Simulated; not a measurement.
input.yaml

```yaml
crystal:
  lattice:
    - [-2.245591907, 2.245591907, 1.2260931812]
    - [2.245591907, -2.245591907, 1.2260931812]
    - [2.245591907, 2.245591907, -1.2260931812]
  atoms:
    - { symbol: Fe, position: [0.0, 0.0, 0.0], spin: 2.5 }
    - { symbol: Fe, position: [0.75, 0.25, 0.5], spin: -2.5 }
hamiltonian:
  xc: pbe
  pseudopotentials:
    kind: paw
    paw:
      Fe: "pseudopotentials/Fe.paw"
basis:
  ecutwfc: 420
  fft_grid_basis: typed
kpoints:
  mp_grid: { grid: [14, 14, 10], shift: [0, 0, 0] }
magnetization:
  spin_polarized: true
scf:
  occupations: { method: fermi_dirac, width: 0.05 }
relax:
  max_steps: 60
  f_tol: 0.01
  cell: {}
```

Terminal output

```
Warning: crystal.symmetry: narrowed to the stabiliser of the k-point mesh — unitary ops 8 → 2; excluded 6 operations that carry a point of the 14×14×10 mesh (shift [0, 0, 0]) off the mesh (the run samples exactly the mesh kpoints.mp_grid names, as under crystal.symmetry.detect: false, and its converged state has the mesh's symmetry, not the crystal's; ε∞, the Born charges and the force constants of a linear response (`dielectric:` by the response, `phonons.method: dfpt`) are averaged over those of the crystal's operations that the state keeps within a tolerance, where `mesh_tensors`, `unaveraged_element` or `gamma_mean_max_change_ev_ang2` stands beside them; a row that `dielectric.field_direction` solves alone is averaged likewise, with nothing beside; a Γ-centred mesh of equal divisions is mapped onto itself by every operation and keeps the whole group, as does a half-shifted one under kpoints.further_shifts: images)
Engine: dft, x86_64-unknown-linux-gnu
Pseudopotentials: kind: paw
Pseudopotential: Fe, paw, valence charge 16, recommended cutoff 420 eV (normal) 
Functional definition: PBE
  parameter kappa = 0.804
  parameter beta = 0.06672455060314922
  exchange = pbe_x(kappa = kappa, mu = beta*pi^2/3)
  correlation = pbe_c(beta = beta)
Crystal: 2 atoms, lattice volume = 24.731 Å³
Basis set: ecut = 420 eV, 485 PW (Γ), exchange–correlation on 48×48×48 points (8 copies of the dense FFT grid, shifted against one another)
Bands: 23, of which v1, the nominal top of the filled ones, is band 16 counted from 1 (15 counted from 0)
Symmetry: 2 space group operations
k-points: 534 of 1960 (time reversal used)
Non-local potential: Fe, projectors of the file, l = 0: 3, l = 1: 2, l = 2: 3, l = 3: 1
PAW form: soft (Blöchl's): semilocal exchange-correlation on the pseudo side does not see the compensation charge
PAW one-centre angular grid: Fe, 590 points (default); XC on 64 Gauss nodes
Initial density: superposition of atomic densities (chi_scale 0.1, normalization cell)
Starting moments: Σ|m| = 5 μB on 2 of 2 sites
Initial wavefunctions: pseudopotential atomic-orbital guess
Functional: x = pbe(κ = 0.804, μ = 0.2195149727645171), c = pbe(β = 0.06672455060314922)
SCF iter   1: F=—  HF=-8959.108653 eV  |F-HF|=—  |Δ(HF+E_count)|=         —  Δρ=5.78e-2 (↑5.78e-2 ↓5.78e-2)  dr2=1.79e0  dr2_m=1.08e-1  M=-0.000 μB ∫|m|=4.657 μB  β_m=0.30  ethr=3.10e-3  ⟨swp⟩=5.1  Hψ=94079  notcnv=0  defer=38
Mixer restart at iter 1: flushing history
SCF iter   2: F=—  HF=-8958.586864 eV  |F-HF|=—  |Δ(HF+E_count)|=   5.22e-1  Δρ=2.44e-2 (↑2.44e-2 ↓2.44e-2)  dr2=2.03e-1  dr2_m=5.77e-2  M=0.000 μB ∫|m|=4.659 μB  β_m=0.38  ethr=3.10e-3  ⟨swp⟩=3.1  Hψ=46196  notcnv=0  defer=480
SCF iter   3: F=—  HF=-8959.112721 eV  |F-HF|=—  |Δ(HF+E_count)|=         —  Δρ=2.21e-2 (↑2.21e-2 ↓2.21e-2)  dr2=1.22e-2  dr2_m=1.01e-1  M=0.000 μB ∫|m|=4.306 μB  β_m=0.38  ethr=6.36e-4  ⟨swp⟩=2.1  Hψ=30978  notcnv=0  defer=480
Mixer restart at iter 3: flushing history
SCF iter   4: F=—  HF=-8959.354783 eV  |F-HF|=—  |Δ(HF+E_count)|=   2.42e-1  Δρ=1.78e-2 (↑1.78e-2 ↓1.78e-2)  dr2=1.02e-2  dr2_m=6.64e-2  M=-0.000 μB ∫|m|=4.236 μB  β_m=0.58  ethr=3.80e-5  ⟨swp⟩=3.2  Hψ=46839  notcnv=0  defer=480
SCF iter   5: F=—  HF=-8959.614965 eV  |F-HF|=—  |Δ(HF+E_count)|=   2.60e-1  Δρ=9.79e-3 (↑9.79e-3 ↓9.79e-3)  dr2=1.40e-2  dr2_m=1.56e-2  M=0.000 μB ∫|m|=4.040 μB  β_m=0.67  ethr=3.20e-5  ⟨swp⟩=3.0  Hψ=55214  notcnv=0  defer=438
SCF iter   6: F=—  HF=-8959.615894 eV  |F-HF|=—  |Δ(HF+E_count)|=   9.29e-4  Δρ=6.11e-3 (↑6.11e-3 ↓6.11e-3)  dr2=2.23e-2  dr2_m=3.45e-4  M=-0.000 μB ∫|m|=4.022 μB  β_m=0.56  ethr=3.20e-5  ⟨swp⟩=2.3  Hψ=55855  notcnv=0  defer=396
...
SCF iter   3: F=—  HF=-8960.223169 eV  |F-HF|=—  |Δ(HF+E_count)|=   9.16e-3  Δρ=9.45e-3 (↑9.45e-3 ↓9.45e-3)  dr2=2.49e-4  dr2_m=1.62e-2  M=0.000 μB ∫|m|=1.628 μB  β_m=0.18  ethr=1.04e-6  ⟨swp⟩=3.0  Hψ=57158  notcnv=0
SCF iter   4: F=—  HF=-8960.225862 eV  |F-HF|=—  |Δ(HF+E_count)|=   2.69e-3  Δρ=6.12e-3 (↑6.12e-3 ↓6.12e-3)  dr2=2.03e-4  dr2_m=6.77e-3  M=-0.000 μB ∫|m|=1.588 μB  β_m=0.54  ethr=7.78e-7  ⟨swp⟩=2.7  Hψ=44349  notcnv=0
SCF iter   5: F=—  HF=-8960.227318 eV  |F-HF|=—  |Δ(HF+E_count)|=   1.46e-3  Δρ=8.56e-4 (↑8.53e-4 ↓8.56e-4)  dr2=3.41e-4  dr2_m=3.61e-5  M=-0.000 μB ∫|m|=1.487 μB  β_m=0.48  ethr=6.34e-7  ⟨swp⟩=3.0  Hψ=60595  notcnv=0
SCF iter   6: F=—  HF=-8960.227416 eV  |F-HF|=—  |Δ(HF+E_count)|=   9.85e-5  Δρ=3.28e-4 (↑3.28e-4 ↓3.09e-4)  dr2=2.49e-5  dr2_m=8.83e-6  M=0.000 μB ∫|m|=1.494 μB  β_m=0.73  ethr=6.34e-7  ⟨swp⟩=2.9  Hψ=48978  notcnv=0
SCF iter   7: F=—  HF=-8960.227456 eV  |F-HF|=—  |Δ(HF+E_count)|=   4.03e-5  Δρ=2.48e-4 (↑1.92e-4 ↓2.48e-4)  dr2=2.96e-5  dr2_m=7.49e-7  M=0.000 μB ∫|m|=1.494 μB  β_m=0.72  ethr=7.77e-8  ⟨swp⟩=2.7  Hψ=41028  notcnv=0
SCF iter   8: F=—  HF=-8960.227463 eV  |F-HF|=—  |Δ(HF+E_count)|=   6.32e-6  Δρ=3.25e-4 (↑3.25e-4 ↓2.76e-4)  dr2=7.16e-5  dr2_m=3.13e-7  M=-0.000 μB ∫|m|=1.494 μB  β_m=0.48  ethr=7.77e-8  ⟨swp⟩=2.9  Hψ=48733  notcnv=0  recentre
Step cancelled. What follows is not a result of the run: it is the report of the last solve that finished, which converged after 17 SCF iterations.
Magnetization: 0.0000 μB (16.0000 up, 16.0000 down)
Absolute magnetization: 1.8439 μB (∫|ρ↑−ρ↓|, with the PAW one-centre terms)
Spin contamination: 0.5982 ħ² per cell (⟨S²⟩ above its minimum at these occupations)
Per-site moments (μB) at R_I (Å): [(0.8843090305585, 0.9588535367458279), (-0.8843086484940125, 0.9588535367458279)]
Free energy (F): -8960.253098 eV
Harris-Foulkes:  -8960.253098 eV  (|F-HF|=3.64e-12)
Internal energy: -8960.225605 eV  (E = F + TS)
E sigma→0 (E₀):  -8960.239351 eV
Entropy (-TS):   -0.027493 eV (-13.747 meV/atom)
Fermi energy:    20.475013 eV
--- Per-component energies (eV) ---
  E_band       = -370.898320
  E_kinetic    = 709.365545
  E_local      = -3941.491527  (includes V_loc(G=0)·N_el)
  E_nonlocal   = 431.700940
  E_hartree    = 1666.301429
  E_xc         = -238.243138
  E_vxc        = -306.976968  (∫ρ·V_xc dr)
  E_paw        = -2730.535538  (= ΣΔE_a)
  E_vpaw       = -596.101131  (= ΣTr[D̂ρ^β])
  E_aug_tail   = 0.001999  (compensation charges beyond the density's cutoff)
  E_ewald      = -4857.325315
  E_smearing   = -0.027493  (= −TS)
  E_closure    = 0.000000  (closes the sum)
  Σ components = -8960.253098   (vs F -8960.253098, Δ=0.00e0)
--- Forces (eV/Å), atoms counted from 1 ---
  atom   1  Fe    -0.00699423     0.00699423     0.00000000
  atom   2  Fe     0.00699423    -0.00699423    -0.00000000
  max |Σ_I F_I| component: 1.20e-9 eV/Å
--- Stress (GPa, compression-positive) ---
       -3.068423      -0.848526      -0.157187
       -0.848526      -3.068423      -0.157187
       -0.157187      -0.157187      -5.391425
  P = ⅓ Tr σ = -3.8428 GPa (-38.428 kbar)
--- Band table (eV; the first three rows and the last of 1068) ---
  k-point 0 ↑: bands = ["-67.1544", "-66.1154", "-33.4017", "-32.9811", "-32.9216", "-32.1048", "-32.0291", "-31.9181", "11.5363", "15.6886", "18.3229", "18.6847", "18.9322", "19.0710", "19.7198", "19.7598", "19.7776", "20.9242", "21.1490", "21.6132", "29.0272", "40.8138", "44.0941"]
  k-point 1 ↑: bands = ["-67.1489", "-66.1107", "-33.3890", "-32.9890", "-32.9542", "-32.1092", "-32.0643", "-31.9245", "11.8863", "15.9343", "18.1748", "18.5215", "18.8797", "19.0927", "19.7097", "19.8009", "19.8863", "19.9531", "21.1638", "23.0994", "29.0424", "38.8163", "43.8874"]
  k-point 2 ↑: bands = ["-67.1345", "-66.0984", "-33.3548", "-33.0401", "-33.0087", "-32.1559", "-32.1209", "-31.9412", "12.8791", "16.5648", "17.7793", "18.1154", "18.3035", "18.9342", "19.5750", "19.9402", "19.9935", "20.3960", "21.1880", "25.1899", "29.1189", "35.1075", "41.4328"]
  k-point 533 ↓: bands = ["-67.0965", "-66.0657", "-33.3084", "-33.3052", "-33.0542", "-32.3312", "-32.1146", "-31.9946", "15.5302", "15.6066", "17.1834", "17.5186", "19.4085", "20.7501", "20.9068", "21.2881", "21.3116", "21.5048", "21.8118", "21.8473", "29.4289", "29.5548", "39.3886"]
End of that report.
Error: SIGTERM received: cancelled by the caller after 8 completed SCF iterations
```

The run was cut off at its time limit.
